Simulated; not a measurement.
La3Pt15O: frames of a relaxation, O_i, charge +0, atoms relaxed at the host's cell

All numbers are calculated (PBE, no spin polarisation, no spin-orbit coupling; PAW set soft_2, 420 eV, k-mesh 3×3×3), not measured.

Positions in Å and forces in eV/Å; free energies count from the last frame.

```
19
Lattice="-2.729 4.727 4.428 -2.729 -4.727 4.428 5.458 0.000 4.428" Properties=species:S:1:pos:R:3:forces:R:3 pbc="T T T" step=1 dE=0.577eV
La    0.000    0.000    8.856    0.020   -0.038    0.010
La   -0.003    0.032    0.011    0.039   -0.230   -0.107
La    0.021    0.040    4.444    0.051   -0.383    0.533
Pt   -2.729   -1.576    8.856    0.226    0.283    0.167
Pt    2.729   -1.576    4.428    0.009    0.010    0.183
Pt    2.729   -1.576    8.856   -0.259    0.209   -0.376
Pt   -2.729    1.576    8.856    0.236   -0.048   -0.161
Pt    0.000   -3.151    8.856   -0.105    0.216   -0.357
Pt   -2.729    1.576    4.428   -0.346    0.195    0.704
Pt   -2.729    0.000    6.642   -0.272    0.263   -0.022
Pt    0.000   -4.727    6.642    0.432    0.057   -0.019
Pt    2.743    0.071    6.684   -1.106   -1.739   -0.449
Pt   -1.390   -2.330    6.571    1.317    0.211    0.815
Pt    1.365    2.363    6.642   -0.240    0.488    0.035
Pt   -4.094    2.363    6.642   -0.286   -0.303    0.007
Pt    1.365   -2.363    6.642   -0.060    0.346   -0.013
Pt   -4.082   -2.415    6.686   -0.446    1.713   -0.500
Pt   -1.365    2.363    6.642    0.193   -0.344   -0.015
O    -0.262    0.431    2.267    0.597   -0.903   -0.435
```

```
19
Lattice="-2.729 4.727 4.428 -2.729 -4.727 4.428 5.458 0.000 4.428" Properties=species:S:1:pos:R:3:forces:R:3 pbc="T T T" step=2 dE=0.403eV
La    0.006    0.015    8.861    0.053   -0.077    0.013
La    0.013   -0.089   -0.018   -0.059    0.674    0.495
La    0.011   -0.112    4.468   -0.182    0.899   -0.432
Pt   -2.686   -1.497    8.869   -0.094   -0.393   -0.223
Pt    2.729   -1.585    4.437    0.062   -0.049   -0.316
Pt    2.713   -1.543    8.854    0.108   -0.228    0.337
Pt   -2.671    1.584    8.849   -0.296   -0.223    0.106
Pt   -0.020   -3.100    8.831    0.132   -0.319    0.687
Pt   -2.806    1.591    4.458    0.351   -0.246   -0.552
Pt   -2.772    0.032    6.643    0.124   -0.392   -0.031
Pt    0.106   -4.696    6.656   -0.273    0.160    0.109
Pt    2.593   -0.040    6.621    0.355    1.338    0.117
Pt   -1.252   -2.251    6.658   -1.029    0.178   -0.464
Pt    1.362    2.433    6.646    0.446   -0.513   -0.123
Pt   -4.152    2.297    6.668    0.078    0.205    0.158
Pt    1.356   -2.300    6.642   -0.054   -0.716    0.135
Pt   -4.104   -2.344    6.645    0.017    0.008    0.255
Pt   -1.325    2.319    6.626   -0.029    0.094   -0.165
O    -0.262    0.390    2.239    0.289   -0.401   -0.106
```

```
19
Lattice="-2.729 4.727 4.428 -2.729 -4.727 4.428 5.458 0.000 4.428" Properties=species:S:1:pos:R:3:forces:R:3 pbc="T T T" step=5 dE=0.000eV
La   -0.012    0.028    8.862   -0.001    0.002    0.002
La   -0.013    0.029    0.019    0.000   -0.002   -0.017
La   -0.013    0.029    4.429   -0.001   -0.001    0.012
Pt   -2.723   -1.535    8.860    0.000    0.001   -0.001
Pt    2.716   -1.569    4.432    0.001    0.001   -0.001
Pt    2.699   -1.537    8.860   -0.002    0.004    0.000
Pt   -2.722    1.593    8.860   -0.001    0.001   -0.001
Pt   -0.013   -3.102    8.860   -0.001    0.004    0.000
Pt   -2.761    1.594    4.432   -0.001    0.000   -0.001
Pt   -2.742    0.030    6.646    0.002   -0.001    0.002
Pt    0.068   -4.698    6.660    0.001    0.000    0.001
Pt    2.634    0.029    6.633    0.001   -0.001    0.000
Pt   -1.336   -2.264    6.633    0.000   -0.001   -0.001
Pt    1.351    2.393    6.646    0.001   -0.001    0.002
Pt   -4.147    2.322    6.660    0.000    0.000    0.001
Pt    1.352   -2.335    6.647    0.000    0.001   -0.001
Pt   -4.147   -2.263    6.659    0.000   -0.002    0.004
Pt   -1.337    2.323    6.632    0.000   -0.001    0.004
O    -0.017    0.035    2.224    0.003   -0.004   -0.006
```

Wall-clock times: PBE single point (18 atoms), 7.2 s; PBE cell relaxation (6 atoms), 23 s; PBE relaxation (19 atoms), 3 min. They ran on 8 threads of Arm Neoverse N1. Launch command: `dft run input.yaml --threads 8 --pin off --max-ram 14336MiB --backend cpu --events-out ev --progress --plain --runs-dir out`. This isn't a like-for-like benchmark. The machines were shared with other jobs. The program was a development build.
